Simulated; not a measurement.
CrSe: relaxation of cell and atoms

The calculation used an electronic-structure code, DFT, PBE, PAW with the program's default frozen-core files, scalar-relativistic.

Command: `dft run input.yaml --threads 1 --pin off --max-ram 3072MiB --backend cpu --events-out ev --progress --plain --runs-dir out` The run took 69 s on 1 thread of Arm Neoverse V1, with other jobs on the host.

```yaml
crystal:
  lattice:
    - [0.0, 2.7731128901, 2.7731128901]
    - [2.7731128901, 0.0, 2.7731128901]
    - [2.7731128901, 2.7731128901, 0.0]
  atoms:
    - { symbol: Cr, position: [0.0, 0.0, 0.0], spin: 3.0 }
    - { symbol: Se, position: [0.25, 0.25, 0.25] }
magnetization:
  spin_polarized: true
kpoints:
  mp_grid: { grid: [10, 10, 10] }
scf:
  occupations: { method: fermi_dirac, width: 0.08 }
hamiltonian:
  xc: pbe
  pseudopotentials: { kind: paw }
output:
  forces: true
  stress: true
relax:
  f_tol: 0.005
  max_steps: 80
  cell: {}
```

The run is spin-polarised from parallel moments and ends with 4.00 μB in the cell; other orders may lie lower.

The cell is built from the zincblende type as a first guess.

The cutoff is 420 eV; energies and pressures of the walk include the program's estimate of the Pulay term.

Each frame lists the cell vectors (Å), then Cartesian positions (Å); symmetry keeps all forces zero. Free energies count from the first step, -8846.9699 eV.

The walk took 7 evaluations in all; steps that aren't listed are left out.

Step 1: E = 0.0 meV, P = 9.25 GPa

```
cell 0.0000 2.7731 2.7731 2.7731 0.0000 2.7731 2.7731 2.7731 0.0000
Cr    0.0000    0.0000    0.0000
Se    1.3866    1.3866    1.3866
```

Step 2: E = -157.8 meV, P = 3.13 GPa

```
cell 0.0000 2.8566 2.8566 2.8566 0.0000 2.8566 2.8566 2.8566 0.0000
Cr    0.0000    0.0000    0.0000
Se    1.4283    1.4283    1.4283
```

Problem. How does the relaxation end?

Solution. It converges, with a = 5.808 Å, b = 5.808 Å, c = 5.808 Å, α = 90.00°, β = 90.00°, γ = 90.00° (conventional cell, space group F-43m). The last solve (on a basis chosen afresh for the final cell, so its energy is not quite comparable) gives E = -181.5 meV, P = 0.01 GPa:
```
cell 0.0000 2.9039 2.9039 2.9039 0.0000 2.9039 2.9039 2.9039 0.0000
Cr    0.0000    0.0000    0.0000
Se    1.4520    1.4520    1.4520
```
